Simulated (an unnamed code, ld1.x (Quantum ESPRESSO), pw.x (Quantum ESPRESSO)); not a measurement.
# From atom to crystal: ultrasoft potential for vanadium (V)

```
Element                 : vanadium (V)
Generator               : ld1.x (Quantum ESPRESSO) 7.5
Type                    : ultrasoft
Functional              : PBE
Relativity              : scalar-relativistic
Frozen core             : [Ne]
Valence charge          : 13
Reference configuration : 3s2 3p6 3d3 4s2 4p0
Partial waves           : 3s (bound): rcut 1.40, rcutus 1.50 bohr; 4s (bound): rcut 1.40, rcutus 1.50 bohr; 3p (bound): rcut 1.40, rcutus 1.75 bohr; 4p (bound, empty): rcut 1.40, rcutus 1.75 bohr; 3d (bound): rcut 1.05, rcutus 1.45 bohr; 3d channel at -0.05 Ry: rcut 1.05, rcutus 1.45 bohr
Local potential         : all-electron potential smoothed inside 1.10 bohr (lloc = -1)
Core correction         : none
Augmentation charge     : PSQ, inside the norm-conserving radii
```

Crystal test: sc V in pw.x 7.5, no spin, 13³ k-points, Fermi–Dirac smearing 0.01 Ry, cutoffs 100/800 Ry. The lattice is a test structure that the element need not adopt, and mesh and smearing are coarse.

pw.x input:

```
&control
  calculation='scf', prefix='x', pseudo_dir='./', outdir='./tmp', tstress=.true., disk_io='none'
/
&system
  ibrav=0, nat=1, ntyp=1, ecutwfc=100, ecutrho=800, nbnd=14,
  occupations='smearing', smearing='fd', degauss=0.01
/
&electrons
  conv_thr=1e-09, mixing_beta=0.4, electron_maxstep=70
/
ATOMIC_SPECIES
V 1.0 V.UPF
CELL_PARAMETERS angstrom
  2.44314340 0.00000000 0.00000000
  0.00000000 2.44314340 0.00000000
  0.00000000 0.00000000 2.44314340
ATOMIC_POSITIONS crystal
V 0.0000 0.0000 0.0000
K_POINTS automatic
13 13 13 0 0 0
```

```bash
pw.x < V.scf.in > V.scf.out
```

Question: How does the run end?

Answer: Failed (cdiaghg: S matrix not positive definite). The atomic test gives a lowest overlap eigenvalue of -0.82 in the p channel. The ghost test of this file was not conclusive. Its overlap operator is not positive definite. Atomic configuration tests: test run stopped at test 7 of 7 (negative rho). The log shows:

```
Message from routine setup:
     using ibrav=0 with symmetry is DISCOURAGED, use correct ibrav instead
     lattice parameter (alat)  =       4.6169  a.u.
     unit-cell volume          =      98.4110 (a.u.)^3
     number of electrons       =        13.00
     number of Kohn-Sham states=           14
     kinetic-energy cutoff     =     100.0000  Ry
     charge density cutoff     =     800.0000  Ry
     scf convergence threshold =      1.0E-09
     Exchange-correlation= PBE
     number of k points=    84  Fermi-Dirac smearing, width (Ry)=  0.0100
     iteration #  1     ecut=   100.00 Ry     beta= 0.40
     Error in routine cdiaghg (53):
     S matrix not positive definite
```
